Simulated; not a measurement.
**I started on an O site next to a Si vacancy in α-quartz SiO2, 71 atoms, charge 0**

All numbers below come from DFT, HSE06, PAW, plane waves in the unnamed code.

Input:

```yaml
crystal:
  lattice:
    - [9.901639, 0.000000, 0.000000]
    - [-4.950819, 8.575071, 0.000000]
    - [0.000000, 0.000000, 10.885880]
  atoms:
    - { symbol: Si, position: [0.237140, 0.011022, 0.176723] }
    - { symbol: Si, position: [0.242649, 0.996783, 0.671626] }
    - { symbol: Si, position: [0.235766, 0.497239, 0.167755] }
    - { symbol: Si, position: [0.236639, 0.498858, 0.666434] }
    - { symbol: Si, position: [0.732738, 0.996102, 0.163015] }
    - { symbol: Si, position: [0.734371, 0.001467, 0.666281] }
    - { symbol: Si, position: [0.744880, 0.491040, 0.156256] }
    - { symbol: Si, position: [0.743891, 0.509314, 0.672020] }
    - { symbol: Si, position: [0.978060, 0.232296, 0.332421] }
    - { symbol: Si, position: [0.004562, 0.228839, 0.827773] }
    - { symbol: Si, position: [0.996707, 0.736734, 0.330377] }
    - { symbol: Si, position: [0.005881, 0.738951, 0.841133] }
    - { symbol: Si, position: [0.508492, 0.242176, 0.834725] }
    - { symbol: Si, position: [0.499658, 0.732627, 0.332424] }
    - { symbol: Si, position: [0.498758, 0.739722, 0.836581] }
    - { symbol: Si, position: [0.267758, 0.265776, 0.996247] }
    - { symbol: Si, position: [0.244644, 0.254019, 0.506421], spin: 0.6 }
    - { symbol: Si, position: [0.274866, 0.776154, 0.013648] }
    - { symbol: Si, position: [0.261766, 0.760937, 0.497569] }
    - { symbol: Si, position: [0.777964, 0.269370, 0.998080] }
    - { symbol: Si, position: [0.738959, 0.265449, 0.504405] }
    - { symbol: Si, position: [0.759083, 0.756419, 0.998051] }
    - { symbol: Si, position: [0.764979, 0.767166, 0.500264] }
    - { symbol: O, position: [0.204765, 0.133273, 0.101739] }
    - { symbol: O, position: [0.206206, 0.124471, 0.609893] }
    - { symbol: O, position: [0.214226, 0.638035, 0.115728] }
    - { symbol: O, position: [0.199695, 0.621127, 0.597892] }
    - { symbol: O, position: [0.714413, 0.135250, 0.103375] }
    - { symbol: O, position: [0.712557, 0.141639, 0.612876] }
    - { symbol: O, position: [0.704117, 0.619477, 0.099548] }
    - { symbol: O, position: [0.714805, 0.643180, 0.612745] }
    - { symbol: O, position: [0.339235, 0.093343, 0.300246], spin: 0.6 }
    - { symbol: O, position: [0.377330, 0.078375, 0.775011] }
    - { symbol: O, position: [0.371050, 0.565736, 0.273651] }
    - { symbol: O, position: [0.359391, 0.580333, 0.777475] }
    - { symbol: O, position: [0.867390, 0.065811, 0.267731] }
    - { symbol: O, position: [0.870615, 0.066117, 0.769723] }
    - { symbol: O, position: [0.861719, 0.573870, 0.273008] }
    - { symbol: O, position: [0.875180, 0.576372, 0.779319] }
    - { symbol: O, position: [0.432853, 0.299309, 0.940130] }
    - { symbol: O, position: [0.423229, 0.788527, 0.437634] }
    - { symbol: O, position: [0.432993, 0.801496, 0.947150] }
    - { symbol: O, position: [0.875082, 0.285409, 0.411378] }
    - { symbol: O, position: [0.934599, 0.286294, 0.936506] }
    - { symbol: O, position: [0.925986, 0.797011, 0.438578] }
    - { symbol: O, position: [0.925551, 0.797518, 0.940348] }
    - { symbol: O, position: [0.094312, 0.206140, 0.421579] }
    - { symbol: O, position: [0.142657, 0.205554, 0.884253] }
    - { symbol: O, position: [0.131516, 0.710323, 0.390902] }
    - { symbol: O, position: [0.141425, 0.720664, 0.908136] }
    - { symbol: O, position: [0.569288, 0.198185, 0.437655], spin: 0.6 }
    - { symbol: O, position: [0.644186, 0.217091, 0.893341] }
    - { symbol: O, position: [0.629499, 0.699760, 0.395052] }
    - { symbol: O, position: [0.627969, 0.700824, 0.890543] }
    - { symbol: O, position: [0.075614, 0.364631, 0.229995] }
    - { symbol: O, position: [0.073702, 0.358600, 0.718877] }
    - { symbol: O, position: [0.070014, 0.867189, 0.222776] }
    - { symbol: O, position: [0.080976, 0.866972, 0.732413] }
    - { symbol: O, position: [0.592114, 0.329683, 0.193984], spin: 0.6 }
    - { symbol: O, position: [0.579319, 0.374100, 0.727493] }
    - { symbol: O, position: [0.571211, 0.864868, 0.226292] }
    - { symbol: O, position: [0.572741, 0.870591, 0.728877] }
    - { symbol: O, position: [0.289354, 0.425408, 0.056589] }
    - { symbol: O, position: [0.307583, 0.425631, 0.567145] }
    - { symbol: O, position: [0.311725, 0.937108, 0.081896] }
    - { symbol: O, position: [0.296949, 0.919410, 0.566486] }
    - { symbol: O, position: [0.831294, 0.441974, 0.051963] }
    - { symbol: O, position: [0.800704, 0.437252, 0.563286] }
    - { symbol: O, position: [0.784109, 0.916392, 0.057754] }
    - { symbol: O, position: [0.784979, 0.928468, 0.553763] }
    - { symbol: I, position: [0.472325, 0.318353, 0.360313], spin: 0.6 }
  symmetry: { detect: false }
kpoints:
  mp_grid: { grid: [1, 1, 1], shift: [0.25, 0.25, 0.25] }
hamiltonian:
  xc: hse06
magnetization:
  spin_polarized: true
scf:
  occupations: { method: fermi_dirac, width: 0.01 }
output:
  forces: true
  eigenvalues: true
  populations: true
  eigenstates: { kpoints: [[0.25, 0.25, 0.25]], e_range: [-6.0, 6.0], localisation: true }
```

Launch command (of this form; memory limits and the device number are left out):

```sh
dft run in.yaml --threads 7 --pin off --runs-dir r --events-out ev --progress --plain
```

Output (machine lines and repeated set-up lines are left out; […] marks rows cut from tables):

```
Pseudopotentials: kind: paw
Functional definition: HSE06
  parameter a = 0.25
  parameter omega = 0.11/bohr
  exchange = pbe_x - a*pbe_x_sr(omega) + a*exact_x_sr(omega)
  correlation = pbe_c
Crystal: 71 atoms, lattice volume = 924.290 Å³
Basis set: ecut = 420 eV, 18049 PW (Γ), exchange–correlation on 144×144×150 points (8 copies of the dense FFT grid, shifted against one another)
Bands: 268, of which v1, the nominal top of the filled ones, is band 196 counted from 1 (195 counted from 0)
Symmetry: 1 space group operations
k-points: 1
Non-local potential: Si, projectors of the file, l = 0: 2, l = 1: 2, l = 2: 2
Non-local potential: O, projectors of the file, l = 0: 2, l = 1: 2, l = 2: 1
Non-local potential: I, projectors of the file, l = 0: 2, l = 1: 2, l = 2: 2, l = 3: 2
PAW form: soft (Blöchl's): semilocal exchange-correlation on the pseudo side does not see the compensation charge
PAW frozen core: Si, regenerated for the run's functional, and the local potential with it (the file was generated under x = pbe(κ = 0.804, μ = 0.2195149727645171), c = pbe(β = 0.06672455060314922))
PAW frozen core: O, regenerated for the run's functional, and the local potential with it (the file was generated under x = pbe(κ = 0.804, μ = 0.2195149727645171), c = pbe(β = 0.06672455060314922))
PAW frozen core: I, regenerated for the run's functional, and the local potential with it (the file was generated under x = pbe(κ = 0.804, μ = 0.2195149727645171), c = pbe(β = 0.06672455060314922))
PAW one-centre angular grid: Si, 110 points (default); XC on 64 Gauss nodes
PAW one-centre angular grid: O, 110 points (default); XC on 96 Gauss nodes
PAW one-centre angular grid: I, 590 points (default); XC on 96 Gauss nodes
Initial density: superposition of atomic densities (chi_scale 0.1, normalization cell, long waves kept (reshape's long-wave potential 0.13 eV rms))
Starting moments: Σ|m| = 3 μB on 5 of 71 sites
Initial wavefunctions: pseudopotential atomic-orbital guess
Functional: x = pbe(κ = 0.804, μ = 0.2195149727645171), c = pbe(β = 0.06672455060314922), warm-up for x = pbe(κ = 0.804, μ = 0.2195149727645171) + 0.25 (exact − pbe) at short range (hse, ω = 0.20786987370883472 Å⁻¹), c = pbe(β = 0.06672455060314922); HSE06 as pw.x's `hse` composes it (authors' and Libxc's form: `xc: wpbeh`)
iter 1 solved again at ethr=3.68e-2 eV; its pass at ethr=1.00e-1 eV (dr2=1.44e2 eV) is discarded
SCF iter   1: F=—  HF=-48916.707852 eV  |F-HF|=—  |Δ(HF+E_count)|=         —  Δρ=6.63e-2 (↑6.32e-2 ↓6.63e-2)  dr2=1.42e2  dr2_m=8.34e-1  M=1.000 μB ∫|m|=1.250 μB  β_m=0.30  ethr=3.68e-2  ⟨swp⟩=2.0  Hψ=2875  notcnv=0
preconditioner: auto → none  [insulator: Δε(μ)=0.349 eV  Ē_g=14.192 eV  σ=0.010 eV  W_gap=1.00  n_scr=212 (ndim 8)  ℏωp=20.8 eV  f_vac=0.012  D(μ)=0.00/eV (n_scr^D=0)]
SCF iter   2: F=—  HF=-48875.996621 eV  |F-HF|=—  |Δ(HF+E_count)|=    4.07e1  Δρ=2.47e-2 (↑2.40e-2 ↓2.47e-2)  dr2=1.49e1  dr2_m=3.79e-1  M=1.000 μB ∫|m|=1.228 μB  β_m=0.30  ethr=3.64e-2  ⟨swp⟩=5.0  Hψ=1201  notcnv=0
SCF iter   3: F=—  HF=-48875.726651 eV  |F-HF|=—  |Δ(HF+E_count)|=   2.70e-1  Δρ=1.61e-2 (↑1.58e-2 ↓1.61e-2)  dr2=3.00e0  dr2_m=2.04e-1  M=1.000 μB ∫|m|=1.168 μB  β_m=0.30  ethr=3.82e-3  ⟨swp⟩=6.0  Hψ=1658  notcnv=0
SCF iter   4: F=—  HF=-48875.915743 eV  |F-HF|=—  |Δ(HF+E_count)|=   1.89e-1  Δρ=6.83e-3 (↑6.83e-3 ↓6.45e-3)  dr2=6.87e-1  dr2_m=1.09e-1  M=1.000 μB ∫|m|=1.175 μB  β_m=0.30  ethr=7.67e-4  ⟨swp⟩=13.5  Hψ=1295  notcnv=0  defer=6
iter 5 solved again at ethr=1.75e-5 eV; its pass at ethr=1.76e-4 eV (dr2=6.83e-2 eV) is discarded
SCF iter   5: F=—  HF=-48876.044297 eV  |F-HF|=—  |Δ(HF+E_count)|=   1.29e-1  Δρ=3.17e-3 (↑3.17e-3 ↓3.01e-3)  dr2=8.77e-2  dr2_m=6.02e-2  M=1.000 μB ∫|m|=1.127 μB  β_m=0.30  ethr=1.75e-5  ⟨swp⟩=7.0  Hψ=2746  notcnv=0  defer=20
eigensolver tolerance schedule calibrated: the retry pair's looser diagonalisation under-reported the residual by θ = 0.22 (0.22/decade); ethr = c·dr2/N_el runs at the constant in force after the calibration composes with the one it found (an armed cap, an earlier calibration), c = 2.1e-2
SCF iter   6: F=—  HF=-48876.045173 eV  |F-HF|=—  |Δ(HF+E_count)|=   8.76e-4  Δρ=2.12e-3 (↑2.12e-3 ↓2.00e-3)  dr2=1.14e-2  dr2_m=3.31e-2  M=1.000 μB ∫|m|=1.114 μB  β_m=0.30  ethr=4.61e-6  ⟨swp⟩=7.0  Hψ=1762  notcnv=0  defer=18
SCF iter   7: F=—  HF=-48876.054505 eV  |F-HF|=—  |Δ(HF+E_count)|=   9.33e-3  Δρ=1.54e-3 (↑1.54e-3 ↓1.44e-3)  dr2=1.75e-3  dr2_m=1.83e-2  M=1.000 μB ∫|m|=1.105 μB  β_m=0.30  ethr=5.99e-7  ⟨swp⟩=6.0  Hψ=1756  notcnv=0  defer=11
Mixer restart at iter 7: flushing history
spin-set hold released at iteration 7 (site moments contracting): the magnetisation degrees of freedom join the quasi-Newton model from the next iteration; the mixer history was flushed
[…]
SCF 1 stopped early in 11 iterations: F = -48876.067111 eV  dr2 = 2.17e-5
  greatest PAW one-centre occupation: 0.999 electrons in one spin orbital (limit 2), on the I atom at site 70 (counted from 0), in its partial waves of l = 2
Initial density: handed on by an earlier stage of this run
Starting moments: Σ|m| = 3 μB on 5 of 71 sites; this step starts from the density that it was given
Initial wavefunctions: those handed on with the density
Functional: x = pbe(κ = 0.804, μ = 0.2195149727645171) + 0.25 (exact − pbe) at short range (hse, ω = 0.20786987370883472 Å⁻¹), c = pbe(β = 0.06672455060314922); HSE06 as pw.x's `hse` composes it (authors' and Libxc's form: `xc: wpbeh`)
Exchange kernel: α = 0.2500, screened, ω = 0.2079 Å⁻¹, Wigner–Seitz truncation, v(0) = 895.0449 eV·Å³, q-mesh 1×1×1, nearest image of the exchange supercell L = 9.90 Å, pair-density grid 45×45×54, without the augmentation charges, whose exchange is taken in its separable form (sized by the pseudopotential files, 60×60×75 at the most)
Frozen-core exchange: fock
[…]
preconditioner: auto → none  [insulator: Δε(μ)=1.970 eV  Ē_g=19.028 eV  σ=0.010 eV  W_gap=1.00  n_scr=212 (ndim 8)  ℏωp=23.8 eV  f_vac=0.116  D(μ)=0.00/eV (n_scr^D=0)]
[…]
SCF 2 stopped early in 6 iterations: F = -48887.731379 eV  dr2 = 4.20e-5
  Residual-converged pass: ⟨swp⟩=3.0  Hψ=1284  notcnv=0  max |occ|·‖R‖ = 6.0e-6 eV (tolerance 6.7e-6 eV)  dr2=4.20e-5  dr2_m=7.96e-6  dr2_onsite=3.25e-6  max |Δocc| = 0.0e0
hybrid outer 1: dexx = +1.452e-1 eV, tail = 3.02e-4 eV
[…]
preconditioner: auto → none  [insulator: Δε(μ)=2.092 eV  Ē_g=19.002 eV  σ=0.010 eV  W_gap=1.00  n_scr=212 (ndim 8)  ℏωp=23.8 eV  f_vac=0.127  D(μ)=0.00/eV (n_scr^D=0)]
[…]
SCF iter   3: F=—  HF=-48887.729874 eV  |F-HF|=—  |Δ(HF+E_count)|=   1.39e-6  Δρ=1.52e-5 (↑1.52e-5 ↓1.01e-5)  dr2=9.48e-7  dr2_m=1.06e-6  M=1.000 μB ∫|m|=1.149 μB  β_m=0.54  ethr=1.45e-10  ⟨swp⟩=7.0  Hψ=1526  notcnv=0  defer=8
SCF iter   4: F=—  HF=-48887.729874 eV  |F-HF|=—  |Δ(HF+E_count)|=   2.83e-7  Δρ=8.38e-6 (↑6.37e-6 ↓8.38e-6)  dr2=1.36e-7  dr2_m=4.25e-7  M=1.000 μB ∫|m|=1.149 μB  β_m=0.65  ethr=4.65e-11  ⟨swp⟩=7.0  Hψ=1566  notcnv=0  defer=10
SCF iter   5: F=—  HF=-48887.729874 eV  |F-HF|=—  |Δ(HF+E_count)|=   2.90e-7  Δρ=3.98e-6 (↑3.18e-6 ↓3.98e-6)  dr2=1.54e-7  dr2_m=7.28e-8  M=1.000 μB ∫|m|=1.149 μB  β_m=0.61  ethr=6.18e-12  ⟨swp⟩=6.5  Hψ=1734  notcnv=0  defer=7
SCF iter   6: F=—  HF=-48887.729874 eV  |F-HF|=—  |Δ(HF+E_count)|=   5.13e-9  Δρ=1.34e-6 (↑1.05e-6 ↓1.34e-6)  dr2=2.22e-8  dr2_m=5.55e-9  M=1.000 μB ∫|m|=1.149 μB  β_m=0.61  ethr=6.18e-12  ⟨swp⟩=6.5  Hψ=1520  notcnv=0  defer=9
SCF iter   7: F=—  HF=-48887.729874 eV  |F-HF|=—  |Δ(HF+E_count)|=  8.80e-10  Δρ=5.60e-7 (↑5.60e-7 ↓4.47e-7)  dr2=8.99e-9  dr2_m=2.40e-10  M=1.000 μB ∫|m|=1.149 μB  β_m=0.62  ethr=2.93e-12 (applied; sched 1.13e-12)  ⟨swp⟩=9.0  Hψ=1335  notcnv=0  defer=6
SCF iter   8: F=-48887.729874 eV  HF=-48887.729874 eV  |F-HF|=3.78e-10  |Δ(HF+E_count)|=   2.07e-9  Δρ=1.62e-7 (↑1.62e-7 ↓1.39e-7)  dr2=5.74e-10  dr2_m=4.81e-11  M=1.000 μB ∫|m|=1.149 μB  ethr=4.82e-12 (applied; sched 1.00e-12)  ⟨swp⟩=3.0  Hψ=942  notcnv=0
SCF 3 converged in 8 iterations: F = -48887.729874 eV  dr2 = 5.74e-10
  Residual-converged pass: ⟨swp⟩=3.0  Hψ=1251  notcnv=0  max |occ|·‖R‖ = 2.2e-7 eV (tolerance 2.7e-7 eV)  dr2=6.05e-10  dr2_m=4.94e-11  dr2_onsite=3.04e-11  max |Δocc| = 0.0e0
hybrid outer 2: dexx = +6.623e-6 eV, tail = 5.67e-8 eV, Δε = 5.56e-3 eV (about 1.01e-4 eV left of the loop's levels), ΔF = 1.36e-2 eV/Å (tail 1.12e-3)
SCF iter   1: F=—  HF=-48887.729875 eV  |F-HF|=—  |Δ(HF+E_count)|=         —  Δρ=4.78e-7 (↑4.44e-7 ↓4.78e-7)  dr2=2.21e-9  dr2_m=3.20e-10  M=1.000 μB ∫|m|=1.149 μB  β_m=0.30  ethr=7.25e-11  ⟨swp⟩=20.0  Hψ=1700  notcnv=4
preconditioner: auto → none  [insulator: Δε(μ)=2.093 eV  Ē_g=19.002 eV  σ=0.010 eV  W_gap=1.00  n_scr=212 (ndim 8)  ℏωp=23.8 eV  f_vac=0.127  D(μ)=0.00/eV (n_scr^D=0)]
SCF iter   2: F=—  HF=-48887.729875 eV  |F-HF|=—  |Δ(HF+E_count)|=  6.48e-10  Δρ=3.59e-7 (↑3.03e-7 ↓3.59e-7)  dr2=8.48e-10  dr2_m=3.20e-10  M=1.000 μB ∫|m|=1.149 μB  β_m=0.51  ethr=2.80e-12 (applied; sched 1.00e-12)  ⟨swp⟩=7.0  Hψ=943  notcnv=0
SCF iter   3: F=-48887.729875 eV  HF=-48887.729875 eV  |F-HF|=0.00e0  |Δ(HF+E_count)|=  7.28e-12  Δρ=1.20e-7 (↑1.20e-7 ↓1.16e-7)  dr2=7.61e-11  dr2_m=8.30e-11  M=1.000 μB ∫|m|=1.149 μB  ethr=2.79e-12 (applied; sched 1.00e-12)  ⟨swp⟩=7.5  Hψ=941  notcnv=0
SCF 4 converged in 3 iterations: F = -48887.729875 eV  dr2 = 7.61e-11
  Residual-converged pass: ⟨swp⟩=3.5  Hψ=1224  notcnv=0  max |occ|·‖R‖ = 2.5e-7 eV (tolerance 2.7e-7 eV)  dr2=8.67e-11  dr2_m=8.76e-11  dr2_onsite=1.89e-11  max |Δocc| = 0.0e0
hybrid outer 3: dexx = +1.404e-9 eV, tail = 3.69e-10 eV, Δε = 1.03e-4 eV (about 1.31e-5 eV left of the loop's levels), ΔF = 5.49e-5 eV/Å (tail 9.89e-5)
NSCF: frozen V_eff on 1 k-points
this state was not tested for a lower state beside it, because the functional holds exact exchange (a hybrid, or Hartree-Fock), whose exchange loop this test does not read (fock_operator); the stability check (scf.self_checks: high) cannot read this state: a pseudopotential is PAW: the check reads norm-conserving sets alone
hybrid SCF converged: 3 outer / 17 inner (+11 warm-up), last move |dexx| = 1.40e-9 eV, tail = 3.69e-10 eV
Magnetization: 1.0000 μB (196.0000 up, 195.0000 down)
Absolute magnetization: 1.1535 μB (∫|ρ↑−ρ↓|, with the PAW one-centre terms)
Spin contamination: 0.0081 ħ² per cell (⟨S²⟩ above its minimum at these occupations)
Per-site moments (μB) at R_I (Å): [(0.00010279489426970017, 0.6679912715416839), (-1.4315472966101967e-5, 0.6644983781747126), (-4.932635490223007e-5, 0.6660483961401216), (1.8936920889675438e-5, 0.6650228215110064), (8.005339079652657e-6, 0.6646394330871693), (2.542115083284618e-5, 0.6665131720775807), (0.00031267919774404174, 0.6641949239004831), (-2.900292078604883e-5, 0.668712762145042), (-3.6
Free energy (F): -48887.729875 eV
Harris-Foulkes:  -48887.729875 eV  (|F-HF|=0.00e0)
Internal energy: -48887.729875 eV  (E = F + TS)
E sigma→0 (E₀):  -48887.729875 eV
Fermi energy:    4.711911 eV
--- Per-component energies (eV) ---
  E_band       = -2722.456773
  E_kinetic    = 9659.006746
  E_local      = -25341.291281  (includes V_loc(G=0)·N_el)
  E_nonlocal   = 2650.962229
  E_hartree    = 9470.782435
  E_xc         = -3939.594260
  E_vxc        = -4528.385710  (∫ρ·V_xc dr)
  E_exx        = -1126.626523  (= α·E_x^exact, valence–valence)
  E_paw        = -23935.391955  (= ΣΔE_a)
  E_vpaw       = -1851.180760  (= ΣTr[D̂ρ^β])
  E_aug_tail   = 0.120680  (compensation charges beyond the density's cutoff)
  E_ewald      = -16322.727743
  E_core_change = -2.970211  (= ΣΔE_core)
  E_smearing   = -0.000000  (= −TS)
  E_closure    = 0.000007  (closes the sum)
  Σ components = -48887.729875   (vs F -48887.729875, Δ=-7.28e-12)
--- Forces (eV/Å), atoms counted from 1 ---
  atom   1  Si    -0.04931970    -0.04612385    -0.02759195
  atom   2  Si    -0.01289967    -0.03370322     0.00311196
  atom   3  Si    -0.03500238     0.04131622    -0.00718022
  atom   4  Si    -0.04653209     0.00324775     0.02742476
  atom   5  Si    -0.01173138     0.02224885    -0.02772935
  atom   6  Si    -0.01722421     0.02555839    -0.00251874
  atom   7  Si     0.00808391    -0.20203776    -0.02844797
  atom   8  Si     0.01439012     0.00647194     0.03135910
  atom   9  Si    -0.03860223    -0.02270478    -0.00132622
  atom  10  Si    -0.00312978    -0.01797652     0.02704880
  atom  11  Si     0.01753229    -0.01976380    -0.02025716
  atom  12  Si     0.00015280     0.01527790     0.01392878
  atom  13  Si     0.01278813    -0.02062115     0.04083391
  atom  14  Si    -0.01573706    -0.00365268    -0.00871769
  atom  15  Si     0.00387802    -0.01725826    -0.00277458
  atom  16  Si     0.01610412     0.01298506    -0.02727309
  atom  17  Si    -0.29459927    -0.03869874     0.21449295
  atom  18  Si     0.00425533    -0.01404079     0.00056340
  atom  19  Si     0.01348237     0.02356445    -0.00554345
  atom  20  Si     0.01654595     0.03350522     0.01123218
  atom  21  Si     0.07790127    -0.03905542     0.01659905
  atom  22  Si     0.02039379     0.04605769     0.01203576
  atom  23  Si    -0.00030627     0.06304997    -0.00061948
  atom  24  O      0.21840037     0.03871384    -0.05465446
  atom  25  O      0.19321748     0.10613001    -0.20388718
  atom  26  O      0.21183890    -0.00342841    -0.12616223
  atom  27  O      0.23030727     0.03081106    -0.06590383
  atom  28  O      0.24157237    -0.02576794    -0.11168917
  atom  29  O      0.14622314    -0.02148492    -0.12901793
  atom  30  O      0.18707614     0.05782497    -0.11749637
  atom  31  O      0.19927516    -0.02341553    -0.14445349
  atom  32  O     -0.08315601     0.34598087    -0.18616624
  atom  33  O     -0.12894301     0.15910520    -0.12138466
  atom  34  O     -0.15691586     0.21044028    -0.11993866
  atom  35  O     -0.07687788     0.14181091    -0.15281298
  atom  36  O     -0.17689261     0.21382983    -0.09253126
  atom  37  O     -0.12957281     0.19497189    -0.11340819
  atom  38  O     -0.06286021     0.18642551    -0.11572091
  atom  39  O     -0.13148502     0.18512355    -0.12665898
  atom  40  O     -0.10570461    -0.19972282    -0.14289346
  atom  41  O     -0.08235441    -0.18654738    -0.11299471
  atom  42  O     -0.09544977    -0.18426056    -0.11526653
  atom  43  O      0.01632865    -0.16974417     0.02512621
  atom  44  O     -0.08080307    -0.17041767    -0.14891106
  atom  45  O     -0.11456190    -0.18981727    -0.10103835
  atom  46  O     -0.07057045    -0.23149893    -0.12166341
  atom  47  O      0.12053366     0.19216471     0.03229115
  atom  48  O     -0.12499921     0.18353955     0.14072887
  atom  49  O     -0.08253804     0.16979743     0.11983402
  atom  50  O     -0.09042125     0.16288559     0.07605153
  atom  51  O      0.02041344     0.39931847    -0.02213172
  atom  52  O     -0.10183612     0.16522065     0.10097781
  atom  53  O     -0.09545791     0.22164949     0.11562429
  atom  54  O     -0.10256417     0.20158141     0.12964846
  atom  55  O      0.16378724    -0.00701566     0.10483359
  atom  56  O      0.22720050     0.01924522     0.12715077
  atom  57  O      0.19662575     0.01067478     0.16795277
  atom  58  O      0.21362625     0.00312646     0.11321145
  atom  59  O      0.07763778     0.43631427     0.17153497
  atom  60  O      0.22342601     0.00642453     0.10126140
  atom  61  O      0.22359940    -0.02945962     0.12848950
  atom  62  O      0.21025828    -0.01751776     0.10931525
  atom  63  O     -0.08308326    -0.18147224     0.14410201
  atom  64  O     -0.17587648    -0.23444557     0.06307319
  atom  65  O     -0.16505942    -0.16665933     0.06793777
  atom  66  O     -0.14822332    -0.17725302     0.10575608
  atom  67  O     -0.17899943    -0.24038497     0.10138201
  atom  68  O     -0.21089926    -0.21157892     0.11989992
  atom  69  O     -0.10705882    -0.17531913     0.12175379
  atom  70  O     -0.06803046    -0.19167168     0.14313994
  atom  71  I      0.22940829    -0.82186602    -0.12294658
  max |Σ_I F_I| component: 1.46e-5 eV/Å
--- Band table (eV) ---
  k-point 0 ↑: bands = ["-46.0692", "-46.0648", "-45.9917", "-45.8848", "-45.8777", "-19.4974", "-19.3833", "-19.3051", "-19.2697", "-19.1823", "-19.0971", "-19.0630", "-18.9559", "-18.8053", "-18.7730", "-18.7319", "-18.6141", "-18.5490", "-18.4797", "-18.4280", "-18.2950", "-18.2106", "-18.0872", "-18.0175", "-18.0032", "-17.9273", "-17.8379", "-17.7450", "-17.6958", "-17.6619", "-17.6354", "-17 …
  k-point 0 ↓: bands = ["-46.0251", "-45.9952", "-45.9304", "-45.7720", "-45.7649", "-19.4939", "-19.3805", "-19.3017", "-19.2653", "-19.1790", "-19.0934", "-19.0584", "-18.9473", "-18.8020", "-18.7647", "-18.7276", "-18.5831", "-18.5447", "-18.4721", "-18.4216", "-18.2755", "-18.1843", "-18.0717", "-18.0097", "-17.9811", "-17.9225", "-17.8338", "-17.7285", "-17.6729", "-17.6349", "-17.5820", "-17 …
--- Löwdin populations: 71 sites ---
  site symbol       q [e]    m [muB]
     0     Si      2.1706    -0.0015
     1     Si      2.1417    -0.0003
[…]
    69      O      6.8177    -0.0001
    70      I     15.4385     0.5532
  spilling = 0.013532 (of n_electrons = 391.000000)
```

Total energies depend on the potentials used, so only differences within one code and one set of settings carry meaning.

The atoms are those of an earlier PBEsol relaxation. One k point and one spin start were run, so the state needn't be the lowest, and an added charge can sit in a band of the host.

Time: 9.1 min of wall time on 7 threads of a Neoverse-V2 processor, on a host shared with other runs; peak host memory 5 GiB.
